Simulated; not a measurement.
# Calculated with an electronic-structure code: CuF2, relaxation

The command:

```bash
dft run input.yaml --threads 1 --pin off --max-ram 2560MiB --backend cpu --events-out ev --progress --plain --runs-dir out
```

The input file (plane waves):

```yaml
crystal:
  lattice:
    - [4.927331, 0.0, 0.0]
    - [0.0, 4.927331, 0.0]
    - [0.0, 0.0, 3.36449397]
  atoms:
    - { symbol: Cu, position: [0.0, 0.0, 0.0], spin: 0.8 }
    - { symbol: Cu, position: [0.5, 0.5, 0.5], spin: 0.8 }
    - { symbol: F, position: [0.302, 0.302, 0.0] }
    - { symbol: F, position: [0.198, 0.802, 0.5] }
    - { symbol: F, position: [0.698, 0.698, 0.0] }
    - { symbol: F, position: [0.802, 0.198, 0.5] }
kpoints:
  mp_grid: { grid: [4, 4, 5], shift: [0, 0, 0] }
magnetization:
  spin_polarized: true
scf:
  occupations: { method: fermi_dirac }
  max_iter: 60
hamiltonian:
  pseudopotentials: { kind: paw }
  xc: r2scan
basis:
  ecutwfc: 500
output:
  forces: true
  stress: true
  eigenvalues: true
relax:
  max_steps: 30
  cell: {}
  f_tol: 1.0e-09
```

Origin of the cell: a known structure type with other elements, at an estimated volume, so it need not be a known compound.

The smearing width isn't typed, so it takes its default of 0.1 eV.

Output (shortened):

```
The last accepted step is kept in <dir> (removed where the run ends without a failure and the disk answers)
Pseudopotentials: kind: paw
Pseudopotential: Cu, paw, valence charge 19, recommended cutoff 500 eV (meta_gga), Cu.paw
Pseudopotential: F, paw, valence charge 7, recommended cutoff 500 eV (meta_gga), F.paw
Functional definition: r2SCAN
  exchange = r2scan_x(k0 = k0, k1 = k1, a1 = a1)
  correlation = r2scan_c
Crystal: 6 atoms, lattice volume = 81.685 Å³
Basis set: ecut = 500 eV, 2053 PW (Γ), exchange–correlation on 144×144×100 points (64 copies of the dense FFT grid, shifted against one another)
Bands: 41, of which v1, the nominal top of the filled ones, is band 33 counted from 1 (32 counted from 0)
Symmetry: 16 space group operations
[… 10 lines left out …]
Initial density: superposition of atomic densities (chi_scale 0.1, normalization cell, long waves kept (reshape's long-wave potential 0.03 eV rms))
Starting moments: Σ|m| = 1.6 μB on 2 of 6 sites
Functional: x = r2scan, c = r2scan; τ floored in thin density (d = 2e-4 eV/Å³)
SCF iter   1: F=—  HF=-16507.942527 eV  Δρ=1.90e-1  dr2=4.59e1  dr2_τ=9.12e-2  dr2_m=2.62e0  M=0.319 μB ∫|m|=0.345 μB  defer=10
SCF iter   2: F=—  HF=-16498.779278 eV  Δρ=4.43e-2  dr2=2.15e0  dr2_τ=9.72e-2  dr2_m=2.20e-1  M=1.149 μB ∫|m|=1.158 μB  defer=94  κ⁻¹=1.0e0(r=1)
SCF iter   3: F=—  HF=-16498.523898 eV  Δρ=2.21e-2  dr2=2.62e-1  dr2_τ=1.17e-2  dr2_m=1.31e-1  M=1.607 μB ∫|m|=1.622 μB  defer=90  κ⁻¹=5.3e-3(r=2)
SCF iter   4: F=—  HF=-16498.969887 eV  Δρ=2.10e-2  dr2=5.53e-2  dr2_τ=1.89e-3  dr2_m=1.61e-1  M=1.956 μB ∫|m|=2.004 μB  defer=90  κ⁻¹=1.7e-3(r=3)
[… 11 lines left out …]
SCF iter  16: F=—  HF=-16499.714931 eV  Δρ=3.61e-5  dr2=5.68e-7  dr2_τ=6.73e-9  dr2_m=1.84e-7  M=2.000 μB ∫|m|=2.101 μB  defer=90  κ⁻¹=4.2e-5(r=8)
SCF iter  17: F=—  HF=-16499.714934 eV  Δρ=5.24e-6  dr2=7.17e-9  dr2_τ=2.15e-10  dr2_m=4.71e-9  M=2.000 μB ∫|m|=2.101 μB  κ⁻¹=1.8e-6(r=8)
SCF iter  18: F=—  HF=-16499.714934 eV  Δρ=2.01e-6  dr2=1.82e-9  dr2_τ=8.13e-11  dr2_m=5.77e-10  M=2.000 μB ∫|m|=2.101 μB  κ⁻¹=1.5e-7(r=8)
SCF iter  19: F=-16499.714934 eV  HF=-16499.714934 eV  Δρ=1.51e-6  dr2=1.50e-9  dr2_τ=1.75e-11  dr2_m=2.81e-10  M=2.000 μB ∫|m|=2.101 μB
relax step   1: F+E_penalty+E_count = -16499.714934 eV  Δ(F+E_penalty+E_count) = +0.000e0 eV  max|allowed force component| = 1.934e-1 eV/Å  Δτ_max = 0.0000 Å  P = -16.088 GPa  Ω = 81.685 Å³ […]
relax step   2: F+E_penalty+E_count = -16500.453813 eV  Δ(F+E_penalty+E_count) = -7.389e-1 eV  max|allowed force component| = 2.901e-1 eV/Å  Δτ_max = 0.0058 Å  P = -9.396 GPa  Ω = 72.974 Å³ […]
relax step   3: F+E_penalty+E_count = -16500.706333 eV  Δ(F+E_penalty+E_count) = -2.525e-1 eV  max|allowed force component| = 2.568e-2 eV/Å  Δτ_max = 0.0466 Å  P = +5.736 GPa  Ω = 64.082 Å³ […]
[… 25 lines left out …]
relax step  29: F+E_penalty+E_count = -16500.757222 eV  Δ(F+E_penalty+E_count) = +4.657e-10 eV  max|allowed force component| = 1.579e-8 eV/Å  Δτ_max = 0.0000 Å  P = +0.000 GPa  Ω = 66.831 Å³ […]
relax step  30: F+E_penalty+E_count = -16500.757222 eV  Δ(F+E_penalty+E_count) = +4.293e-10 eV  max|allowed force component| = 6.582e-8 eV/Å  Δτ_max = 0.0000 Å  P = +0.000 GPa  Ω = 66.831 Å³ […]
Error: variable-cell relaxation did not converge after 30 steps: max|allowed force component| = 1.64e-7 eV/Å (threshold 1.0e-9), largest principal stress residual = 3.97e-6 GPa on the free part of the cell (threshold 5.0e-2). […]
SCF 30 converged in 2 iterations: F = -16500.757222 eV  dr2 = 4.51e-16
Step failed. What follows is not a result of the run: it is the report of the last solve that finished, which converged after 2 SCF iterations.
Magnetization: 2.0000 μB (34.0000 up, 32.0000 down)
Absolute magnetization: 2.0637 μB (∫|ρ↑−ρ↓|, with the PAW one-centre terms)
Spin contamination: 0.0020 ħ² per cell (⟨S²⟩ above its minimum at these occupations)
Per-site moments (μB) at R_I (Å): [(0.784271, 0.774838), (0.784271, 0.774838), (0.097535, 0.774838), (0.097535, 0.774838), (0.097535, 0.774838), (0.097535, 0.774838)]
Free energy (F): -16500.757222 eV
Harris-Foulkes:  -16500.757222 eV  (|F-HF|=3.64e-12)
[… 25 lines left out …]
  atom   4  F      0.000000    -0.000000     0.000000
  atom   5  F      0.000000     0.000000     0.000000
  atom   6  F     -0.000000     0.000000     0.000000
  max |Σ_I F_I| component: 1.95e-18 eV/Å
--- Stress (GPa, compression-positive) ---
       -0.210796       0.000000       0.000000
        0.000000      -0.210796       0.000000
        0.000000       0.000000      -0.210792
  P = ⅓ Tr σ = -0.2108 GPa (-2.108 kbar)
End of that report.
this run last wrote the structure of step 26 to <dir>
```

Task: What went wrong?

Result: It holds a force tolerance that can't be met: `relax.f_tol` typed as 1.0e-09. No converged result was reached.

The run took 4.9 min on 1 thread of Arm Neoverse V2 (shared host), peak memory 0.55 GiB, from the program's own first density.
